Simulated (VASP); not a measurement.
# Si3Ge (Cm) in VASP: notebook, part 2 of 2

VASP 6.6.1.

### 3 Relaxation of cell and atoms, PBEsol

Input file INCAR:

```
SYSTEM = Si3Ge
PREC     = Accurate       ! precision mode
ENCUT    = 600            ! plane-wave cutoff, eV
EDIFF    = 1E-7           ! SCF threshold, eV
ISMEAR   = 0              ! smearing method
SIGMA    = 0.03           ! smearing width, eV
LREAL    = .FALSE.        ! projectors in reciprocal space
LASPH    = .TRUE.         ! aspherical terms in the spheres
NELM     = 80             ! most SCF steps
ALGO     = Normal         ! electronic algorithm
ISIF     = 3              ! what is computed and relaxed
LWAVE    = .FALSE.        ! write WAVECAR
LCHARG   = .FALSE.        ! write CHGCAR
GGA      = PS             ! functional
IBRION   = 2              ! ionic algorithm
NSW      = 90             ! ionic steps
EDIFFG   = -0.005         ! ionic threshold
LUSENCCL = .FALSE.
```

Input file KPOINTS:

```
regular mesh
0
G
  6 6 6
  0 0 0
```

Input file POSCAR:

```
Si3Ge                                   
1.0
    0.0004930715      5.4867242392      5.4867968548
    5.4872645306     -0.0000472199      5.4873370336
    5.4872173107      5.4872173107     -0.0000000000
  Ge              Si            
     4    12
Direct
     0.3764890572508339    0.3765218743939260    0.3705254651397354
     0.3764890572508339    0.3765218743939260    0.8764636032155045
     0.3750764212863740    0.8750016441508800    0.3749609672813730
     0.2469719132619490    0.2471095944274583    0.7529592461552964
     0.3763305694173996    0.8709092170816327    0.8763801067504839
     0.8749932870870611    0.3751443321564187    0.3749311903782601
     0.8708812344058148    0.3763668687556350    0.8763759484192751
     0.8750018984542455    0.8749818952555861    0.3748788367254272
     0.8750018984542455    0.8749818952555861    0.8751373695647412
     0.2459948172381096    0.2512301004983561    0.2513875411317671
     0.2472196491071038    0.7527203537762723    0.2473926327635221
     0.2472196491071038    0.7527203537762723    0.7526673643531018
     0.7540887154573019    0.2485695989722283    0.2485624656215425
     0.7540887154573019    0.2485695989722283    0.7487792199489274
     0.7540510177349862    0.7487511275658418    0.2485989273495861
     0.7501020990293353    0.7498996705677515    0.7499991152014565
```

Potentials or basis: VASP PAW PBE potentials, release 64 (Ge_d, Si).

The run is started by

```bash
> cat potpaw_PBE.64/Ge_d/POTCAR potpaw_PBE.64/Si/POTCAR > POTCAR
> mpirun -np 1 vasp_std > vasp.out
```

OUTCAR:

```text
SYSTEM = Si3Ge
   PREC = Accurate
   ENCUT = 600
   EDIFF = 1E-7
   ISMEAR = 0
   LREAL = .FALSE.
   LASPH = .TRUE.
   NELM = 80
   ISIF = 3
   GGA = PS
   IBRION = 2
   NSW = 90
   EDIFFG = -0.005

 ion  position               nearest neighbor table
   1  0.376  0.377  0.371-  10 2.38  11 2.38  13 2.39   4 2.42
   2  0.376  0.377  0.876-  10 2.38  12 2.38  14 2.39   4 2.42
   3  0.375  0.875  0.375-  10 2.38  12 2.39  11 2.39  15 2.40
   4  0.247  0.247  0.753-   7 2.38   5 2.38   2 2.42   1 2.42
   5  0.376  0.871  0.876-  11 2.35  12 2.35  16 2.37   4 2.38
   6  0.875  0.375  0.375-  10 2.35  15 2.37  14 2.37  13 2.37
[... 8 lines left out ...]
  15  0.754  0.749  0.249-   9 2.37   8 2.37   6 2.37   3 2.40
  16  0.750  0.750  0.750-   7 2.37   5 2.37   8 2.38   9 2.38

  LATTYP: Found a base centered monoclinic cell.
 ALAT       =    13.4393907509
 B/A-ratio  =     0.5774143549
 C/A-ratio  =     0.5773674398
 COS(beta)  =    -0.5772537399

  Lattice vectors:

 A1 = (   5.4867242392,   0.0004930715,  -5.4867968548)
 A2 = (  -0.0004930715,  -5.4867242392,  -5.4867968548)
 A3 = (  -5.4867714591,   5.4867714591,  -0.0005401788)

Analysis of symmetry for initial positions (statically):
=====================================================================
 Subroutine PRICEL returns:
 Original cell was already a primitive cell.

 Routine SETGRP: Setting up the symmetry group for a
 base centered monoclinic supercell.

 Subroutine GETGRP returns: Found  2 space group operations
 (whereof  2 operations were pure point group operations)
 out of a pool of  4 trial point group operations.

The static configuration has the point symmetry C_1h.

Analysis of symmetry for dynamics (positions and initial velocities):
=====================================================================
 Subroutine PRICEL returns:
 Original cell was already a primitive cell.

 Routine SETGRP: Setting up the symmetry group for a
 base centered monoclinic supercell.

 Subroutine GETGRP returns: Found  2 space group operations
 (whereof  2 operations were pure point group operations)
 out of a pool of  4 trial point group operations.

The dynamic configuration has the point symmetry C_1h.

 Subroutine INISYM returns: Found  2 space group operations
 (whereof  2 operations are pure point group operations),
 and found     1 'primitive' translations

----------------------------------------------------------------------------------------

                                     Primitive cell

  volume of cell :     330.3994

  direct lattice vectors                    reciprocal lattice vectors
     0.000493072  5.486724239  5.486796855    -0.091132758  0.091132758  0.091132338
     5.487264531 -0.000047220  5.487337034     0.091123786 -0.091123786  0.091114392
     5.487217311  5.487217311 -0.000000000     0.091125353  0.091116382 -0.091123365

  length of vectors
     7.759451195  7.760215187  7.760097140     0.157846324  0.157825604  0.157827414

  position of ions in fractional coordinates (direct lattice)
     0.376489057  0.376521874  0.370525465
     0.376489057  0.376521874  0.876463603
     0.375076421  0.875001644  0.374960967
     0.246971913  0.247109594  0.752959246
     0.376330569  0.870909217  0.876380107
[... 62 lines left out ...]
  0.500000  0.000000  0.000000      1.000000
  0.000000  0.166667  0.000000      2.000000
  0.166667  0.166667  0.000000      2.000000
[... 16 lines left out ...]
  0.333333  0.000000  0.166667      4.000000
  0.500000  0.000000  0.166667      4.000000
 [... further k-points ...]
   k-points           NKPTS =     68   k-points in BZ     NKDIM =     68   number of bands    NBANDS=     62
   number of dos      NEDOS =    301   number of ions     NIONS =     16
   total plane-waves  NPLWV = 262144
   dimension x,y,z NGX =    64 NGY =   64 NGZ =   64
   dimension x,y,z NGXF=   128 NGYF=  128 NGZF=  128
   ions per type =               4  12
   NGX,Y,Z   is equivalent  to a cutoff of  13.71, 13.71, 13.71 a.u.
   NGXF,Y,Z  is equivalent  to a cutoff of  27.42, 27.42, 27.42 a.u.
 SYSTEM =  Si3Ge
   PREC   = accura    normal or accurate (medium, high low for compatibility)
   ISTART =      0    job   : 0-new  1-cont  2-samecut
   ICHARG =      2    charge: 1-file 2-atom 10-const
   ISPIN  =      1    spin polarized calculation?
   LNONCOLLINEAR =      F non collinear calculations
   LSORBIT =      F    spin-orbit coupling
   LASPH  =      T    aspherical Exc in radial PAW
   ENCUT  =  600.0 eV  44.10 Ry    6.64 a.u.  15.50 15.50 15.50*2*pi/ulx,y,z
   NELM   =     80;   NELMIN=  2; NELMDL= -5     # of ELM steps
   EDIFF  = 0.1E-06   stopping-criterion for ELM
   LREAL  =      F    real-space projection
   EDIFFG = -.5E-02   stopping-criterion for IOM
   NSW    =     90    number of steps for IOM
   IBRION =      2    ionic relax: 0-MD 1-quasi-New 2-CG
   NFREE  =      1    steps in history (QN), initial steepest desc. (CG)
   ISIF   =      3    stress and relaxation
   ISYM   =      2    0-nonsym 1-usesym 2-fastsym
   POTIM  = 0.5000    time-step for ionic-motion
   TEBEG  =    0.0;   TEEND  =   0.0 temperature during run
   PSTRESS=    0.0 pullay stress
   NELECT =     104.0000    total number of electrons
   NUPDOWN=      -1.0000    fix difference up-down
   EMIN   =  10.00;   EMAX   =-10.00  energy-range for DOS
   EFERMI =   0.00;   METHOD = LEGACY
   ISMEAR =     0;   SIGMA  =   0.03  broadening in eV -4-tet -1-fermi 0-gaus
   EFERMI_NEDOS =   21; number of points for ismear=-14 and -15
   IALGO  =     38    algorithm
   IMIX   =      4    mixing-type and parameters
     AMIX     =   0.40;   BMIX     =  1.00
     AMIX_MAG =   1.60;   BMIX_MAG =  1.00
  volume/ion in A,a.u.               =      20.65       139.35
  Fermi-wavevector in a.u.,A,eV,Ry     =   1.113626  2.104449 16.873452  1.240164
  Thomas-Fermi vector in A             =   2.250213
   LORBIT       =      0    0 simple, 1 ext, 2 COOP (PROOUT), +10 PAW based schemes
   GGA     = PS    functional components
   LHFCALC =     F    Hartree Fock is set to
   AEXX    =    0.0000 exact exchange contribution
   IVDW    =     0    specifies the selected vdW correction
   LEPSILON=     F    determine dielectric tensor
   LRPA    =     F    only Hartree local field effects (RPA)
 conjugate gradient relaxation of ions
 non-spin polarized calculation
 Gauss-broadening in eV      SIGMA  =   0.03
  energy-cutoff  :      600.00
  volume of cell :      330.40
 maximum number of plane-waves:     11062
 NGX is ok and might be reduce to    64
   NGX = 31   NGY = 31   NGZ = 31

--------------------------------------- Ionic step        1  -------------------------------------------

 number of electron     104.0000000 magnetization

 Free energy of the ion-electron system (eV)
  ---------------------------------------------------
  ext. energy  EPLUGINS =         0.00000000
  ---------------------------------------------------
  free energy    TOTEN  =       -88.56942525 eV

  energy without entropy =      -88.56942525  energy(sigma->0) =      -88.56942525

------------------------ aborting loop because EDIFF is reached ----------------------------------------

  FORCE on cell =-STRESS in cart. coord.  units (eV):
  Direction    XX          YY          ZZ          XY          YZ          ZX
  --------------------------------------------------------------------------------------
  -------------------------------------------------------------------------------------
  Total        0.0376255      0.0376255      0.0385679     -0.0640482     -0.0037204      0.0037203
  in kB        0.1824539      0.1824539      0.1870239     -0.3105834     -0.0180410      0.0180408
  external PRESSURE =       0.1839772 kB  Pullay stress =       0.0000000 kB
[... 87 lines left out ...]
--------------------------------------- Ionic step        3  -------------------------------------------

 number of electron     104.0000000 magnetization

 Free energy of the ion-electron system (eV)
  ---------------------------------------------------
  ext. energy  EPLUGINS =         0.00000000
  ---------------------------------------------------
  free energy    TOTEN  =       -88.56944996 eV

  energy without entropy =      -88.56944996  energy(sigma->0) =      -88.56944996

 E-fermi :   5.7497     XC(G=0):  -9.7194

 val. band max:        5.5684029929   @ k =   0.0000   0.0000   0.0000
 cond. band min:       5.9723577968   @ k =   0.0000   0.0000   0.0000
 fundamental gap:      0.4039548039
 Fermi energy:         5.7497091151

 k-point     1 :       0.0000    0.0000    0.0000
  band No.  band energies     occupation
      1     -18.7885      2.00000
      2     -18.7482      2.00000
      3     -18.6775      2.00000
      4     -18.6765      2.00000
      5     -18.6712      2.00000
      6     -18.6433      2.00000
[... 1549 lines left out ...]
     61       8.5319      0.00000
     62       8.7185      0.00000

 [... further k-points ...]
[... 5 lines left out ...]
  --------------------------------------------------------------------------------------
  -------------------------------------------------------------------------------------
  Total       -0.0034259     -0.0034259     -0.0027794      0.0106874     -0.0010883      0.0010883
  in kB       -0.0166089     -0.0166089     -0.0134747      0.0518137     -0.0052762      0.0052762
  external PRESSURE =      -0.0155642 kB  Pullay stress =       0.0000000 kB
[... 31 lines left out ...]
  FREE ENERGIE OF THE ION-ELECTRON SYSTEM (eV)
  ---------------------------------------------------
  free  energy   TOTEN  =       -88.5694499563 eV

  energy  without entropy=      -88.5694499563  energy(sigma->0) =      -88.56944996

 reached required accuracy - stopping structural energy minimisation
```

Wall time 26 min (1 × NVIDIA H100 80GB with 1 thread of AMD EPYC 7R13 (Zen 3), shared host); peak memory 2.3 GiB.

Results:

```yaml
Free_energy: -88.5694 eV
Relaxed_volume: 20.65 Å³/atom
Relaxed_cell: a = 7.760 Å, b = 7.761 Å, c = 7.760 Å, α = 60.01°, β = 60.00°, γ = 60.01°
Space_group_after_relaxing_to_0.05_Å: Cm (No. 8)
Energy_gained_by_relaxing: 0.0 meV/atom
Ionic_steps: 3
Pressure_after_relaxing: 0.0 GPa
Largest_force_after_relaxing: 0.004 eV/Å
Band_gap_on_the_k_mesh: 0.40 eV, direct
```

Forces in eV/Å, atoms in the order of the input:
```
Ge   0.000  0.002  0.004
Ge  -0.002  0.000  0.004
Ge  -0.003  0.003  0.002
Ge   0.001 -0.001 -0.003
Si  -0.002  0.002  0.003
Si   0.003 -0.003  0.001
Si   0.002 -0.002  0.002
Si   0.001 -0.001 -0.001
Si   0.001 -0.001 -0.001
Si   0.000  0.000 -0.003
Si   0.002 -0.001 -0.002
Si   0.001 -0.002 -0.002
Si  -0.002  0.002 -0.001
Si  -0.002  0.002 -0.001
Si   0.000  0.000  0.000
Si  -0.001  0.001  0.001
```

Final structure:
```xyz
16
Lattice="-0.0002 5.4871 5.4872 5.4877 -0.0008 5.4878 5.4869 5.4869 0.0000" Properties=species:S:1:pos:R:3 pbc="T T T"
Ge    4.0992    4.0987    4.1321
Ge    6.8752    6.8746    4.1321
Ge    6.8589    4.1149    6.8599
Ge    5.4875    5.4864    2.7113
Si    9.5878    6.8730    6.8443
Si    4.1159    6.8579    6.8598
Si    6.8739    9.5868    6.8440
Si    6.8585    6.8574    9.6027
Si    9.6034    9.6023    9.6027
Si    2.7580    2.7289    2.7286
Si    5.4882    2.7133    5.4874
Si    8.2606    5.4856    5.4874
Si    2.7277    5.5015    5.5021
Si    5.4723    8.2461    5.5021
Si    5.4729    5.5010    8.2468
Si    8.2302    8.2305    8.2316
```

Levels at points of the mesh, in eV from the valence-band top:
```
           k point  band 49  band 50  band 51  band 52  band 53  band 54  band 55  band 56
(0.00, 0.00, 0.00)    -1.19    -0.03    -0.01     0.00     0.40     0.45     0.46     0.65
(0.50, 0.00, 0.00)    -0.98    -0.98    -0.67    -0.66     1.18     1.20     1.21     1.38
(0.00, 0.50, 0.00)    -0.90    -0.90    -0.74    -0.71     1.16     1.34     1.34     1.40
(0.50, 0.50, 0.00)    -1.49    -1.41    -1.40    -1.28     0.91     1.01     2.14     2.25
(0.00, 0.00, 0.50)    -0.83    -0.82    -0.81    -0.80     1.22     1.25     1.36     1.39
(0.50, 0.00, 0.50)    -1.48    -1.40    -1.38    -1.32     0.91     1.02     2.13     2.24
```

Caveat: the PAW data sets were made with another functional, which shifts forces and pressure a little.
